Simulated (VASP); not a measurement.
The system is SbC.

```
Sb C
1.0
     0.00000    2.78684    2.78684
     2.78684    0.00000    2.78684
     2.78684    2.78684    0.00000
Sb C
1 1
Direct
  0.00000 0.00000 0.00000
  0.50000 0.50000 0.50000
```

The cell was built by a generator and needn't be a form met in nature.

The cell isn't the ideal one: species swapped into the GeTe type (Fm-3m, No. 225).

- Program: VASP 6.6.1
- Task: relaxation of cell and atoms
- Functional: PBE
- Potentials or basis: VASP PAW PBE potentials, release 64 (Sb, C)
- Cutoff: 600 eV
- k mesh: 6 × 6 × 6
- Occupations: gaussian, width 0.1 eV
- Spin: no spin polarisation

At the start: pressure -19.8 GPa; volume 21.64 Å³/atom.

Question: Where does the relaxation end?

Answer: Over 3 steps the energy falls by 650.0 meV/atom and the volume is 14.61 Å³/atom (-32.5 %); space group Fm-3m (No. 225, to 0.05 Å).

Step by step:
| step | energy change (eV) | largest force (eV/Å) | pressure (GPa) | volume (Å³) |
| --- | --- | --- | --- | --- |
| 1 | 0.0000 | 0.0000 | -19.81 | 43.29 |
| 2 | -1.2940 | 0.0000 | 3.14 | 28.59 |
| 3 | -1.3000 | 0.0000 | -0.03 | 29.23 |

Final structure:
```yaml
crystal:
  lattice:
    - [0.00000, 2.44484, 2.44484]
    - [2.44484, 0.00000, 2.44484]
    - [2.44484, 2.44484, 0.00000]
  atoms:
    - { symbol: Sb, position: [0.00000, 0.00000, 0.00000] }
    - { symbol: C, position: [0.50000, 0.50000, 0.50000] }
```

Caveat: the volume moved by over 15 % at a fixed basis, so the end points are rough.

Cost: the PBE cell relaxation behind this (2 atoms in its input) took 8.8 s on one MPI rank of Intel Xeon 6975P-C (Granite Rapids). Command: `mpirun -np 1 vasp_std > vasp.out`. The host was shared with other jobs.
